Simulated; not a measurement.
Trial structure of La2SiF2, not yet relaxed:

```yaml
crystal:
  lattice:
    - [5.13039, 0.00000, 0.00000]
    - [-2.56519, 4.44305, 0.00000]
    - [0.00000, 0.00000, 5.25616]
  atoms:
    - { symbol: La, position: [0.33333, 0.66667, 0.00000] }
    - { symbol: La, position: [0.66667, 0.33333, 0.00000] }
    - { symbol: Si, position: [0.00000, 0.00000, 0.50000] }
    - { symbol: F, position: [0.33333, 0.66667, 0.50000] }
    - { symbol: F, position: [0.66667, 0.33333, 0.50000] }
```

Method: DFT PBE, scalar-relativistic, plane waves, PAW. Settings: cutoff 420 eV, Γ-centred mesh 6×6×4 on the computed 5-atom cell, Gaussian smearing of 0.10 eV; no spin polarisation.

Energies over the elements count from the elements' standard structures at the same level (F₂ as a molecule), with no fitted energy shifts.

Problem. What does a single point on this coarse mesh give?

Solution. The pressure is -3.4 GPa (the mean over three directions, positive in compression), the largest force is 0.00 eV/Å (symmetry fixes the atoms), and the energy is −0.76 eV/atom against the elements. The shortest distance is 2.63 Å.

Problem. Is it a good guess?

Solution. A rough one: relaxing gains about 0.56 eV/atom (the start's value is from the coarse mesh, so the gain is rough) in 15 ionic steps and ends at −1.33 eV/atom on the finer mesh. The symmetry stays P6/mmm (No. 191). The volume per atom grows by 17.6 %, from 24.0 to 28.2 Å³. The shortest distance goes from 2.63 Å (La–F) to 2.23 Å (La–F). The ratio c/a of the conventional cell changes by a factor of 0.72. Conventional cell: a = 6.036 Å, c = 4.464 Å. Around La lie 2 F at 2.23 Å; Si has 6 F at 3.48 Å (long contacts); F is surrounded by 2 La at 2.23 Å, 3 F at 3.48 Å and 3 Si at 3.48 Å.

The last run used a 6×6×8 mesh (in the run's order of axes) for its 5-atom cell and Gaussian smearing of 0.10 eV. The relaxation can't lower the symmetry of the start, and the grade says only how near the guess is to its own end. Symmetry constrained the relaxation, so the result can be a saddle point. Another cell of La2SiF2 relaxed alike, in I4/mmm, lies 1.12 eV/atom lower, so this cell isn't the stable form at this level.

Wall-clock times with 5 atoms in the input, where recorded: PBE single point, 4.3 s; PBE cell relaxation (3 runs), 32 s to 4.9 min each. They ran on one thread of Arm Neoverse V2. Launch command: `dft run input.yaml --threads 1 --pin off --max-ram 2560MiB --backend cpu --events-out ev --progress --plain --runs-dir out`. This isn't a like-for-like benchmark. The hosts were shared, and the program was a development build.
